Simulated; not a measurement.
Be2Se: from a guess to a relaxed structure

Computed with DFT PBE, scalar-relativistic, plane waves, PAW. Cutoff 420 eV, Gaussian smearing, Γ-centred meshes. Cell and atoms relax first on a coarse mesh, the cell is then made exact in the group found at 0.06 to 0.08 Å, and last on a converged mesh; the steps can't lower the symmetry of their start. No spin polarisation.

This trial cell of Be2Se was written down by chemical analogy (P4/nmm, No. 129). Its size is a guess.

```
Be Se
1.0
     3.60000    0.00000    0.00000
     0.00000    3.60000    0.00000
     0.00000    0.00000    6.30000
Be Se
4 2
Direct
  0.50000 0.50000 0.00000
  0.50000 0.00000 0.73000
  0.00000 0.00000 0.00000
  0.00000 0.50000 0.27000
  0.50000 0.00000 0.30000
  0.00000 0.50000 0.70000
```

Energies over the elements count from the elements' standard structures at the same level, with no fitted energy shifts.

Q: Describe the relaxed structure.

A: The symmetry stays P4/nmm (No. 129). The volume per atom grows by 7.6 %, from 13.6 to 14.6 Å³. The shortest distance goes from 2.48 Å (Be–Be) to 2.28 Å (Be–Be). The ratio c/a of the conventional cell changes by a factor of 1.50. Conventional cell: a = 3.226 Å, c = 8.444 Å. Be on a site of symmetry -4m2 has 8 Be at 2.28–2.35 Å and 4 Se at 2.90 Å; around Be on a site of symmetry 4mm lie 4 Be at 2.35 Å and 4 Se at 2.39 Å; Se has 4 Be at 2.39 Å.

```xyz
6
Lattice="3.2262 0.0000 0.0000 0.0000 3.2262 0.0000 0.0000 0.0000 8.4436" Properties=species:S:1:pos:R:3 pbc="T T T"
Be    1.6131    1.6131    0.0000
Be    1.6131    0.0000    6.7320
Be    0.0000    0.0000    0.0000
Be    0.0000    1.6131    1.7115
Se    1.6131    0.0000    2.4126
Se    0.0000    1.6131    6.0309
```

Q: Give its energy and gap.

A: The formation energy is +0.19 eV/atom and the gap on the 10×10×4 mesh of the 6-atom cell is 0 eV (a metal).

It can't be a ground state, since the elements alone are lower.

The last run used Gaussian smearing of 0.10 eV. Weakly bound directions are ill-defined at this level, which has no dispersion term. The reference form of Se is held partly by dispersion forces, which this level lacks. A structure relaxed within its symmetry needn't be a true minimum. Another cell of the same search, in P-4m2, lies 0.32 eV/atom lower, so this cell isn't the stable form at this level.

Run times: 3 of the runs behind this (PBE cell relaxation; inputs of 6 to 9 atoms) needed 25 s to 1.8 min of wall time each, on one thread of Arm Neoverse V2. Launch command: `dft run input.yaml --threads 1 --pin off --max-ram 2560MiB --backend cpu --events-out ev --progress --plain --runs-dir out`. The hosts were shared, so the times are rough. The program was a development build.
